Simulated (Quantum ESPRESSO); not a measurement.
Crystal: TiS.

```xyz
4
Lattice="4.3539 0.0000 0.0000 0.0000 4.3539 0.0000 0.0000 0.0000 5.4206" Properties=species:S:1:pos:R:3 pbc="T T T"
Ti    0.0000    2.1769    0.0000
Ti    2.1769    0.0000    2.7103
S     0.0000    0.0000    1.3551
S     0.0000    0.0000    4.0654
```

The cell comes from a database or a generator and needn't be the stable form of this composition.

Base run:

| Quantity | Value |
| --- | --- |
| Program | Quantum ESPRESSO 7.5 |
| Functional | LDA |
| Potentials or basis | PseudoDojo 0.4.1 SR LDA standard |
| Cutoff | 1143 eV |
| Density cutoff | 4572 eV |
| k mesh | 5 × 5 × 4 |
| Occupations | gaussian, width 0.05 eV |
| Spin | collinear spin, antiferromagnetic start |
| Starting moments | [2.0, -2.0, 0.0, 0.0] μB |
| Hubbard terms | Ti d U = 7 eV |

Its results: band gap on the k mesh none (metal or under the smearing width); pressure -1.0 GPa; net moment 0.00 μB per cell; site moments Ti +1.81, -1.81; S -0.00 μB.

Task: After a change of settings the same cell gave: band gap on the k mesh none (metal or under the smearing width); pressure 2.9 GPa; net moment 0.00 μB per cell; site moments Ti +1.86, -1.86; S -0.00 μB. Which change was it?
A. functional from LDA to PBE
B. functional from LDA to PBEsol
C. functional from LDA to revPBE
D. functional from LDA to RPBE

Result: A.

PBE binds less tightly than LDA, so the same cell stands under more pressure.

Caveats: the potentials were made for another functional, which shifts forces and pressure (some runs).

Time and hardware: 6 timed runs behind this (inputs of 4 atoms) took 2.6 to 3.1 min of wall time each (median 2.8 min), on 2 MPI ranks of Arm Neoverse V2. Among them: PBE+U single point, 2.6 min; RPBE+U single point, 2.7 min; LDA+U single point, 2.8 min; revPBE+U single point, 3 min; PBEsol+U single point, 3.1 min. The times give a sense of scale, and aren't a controlled comparison. The hosts were shared with other jobs.
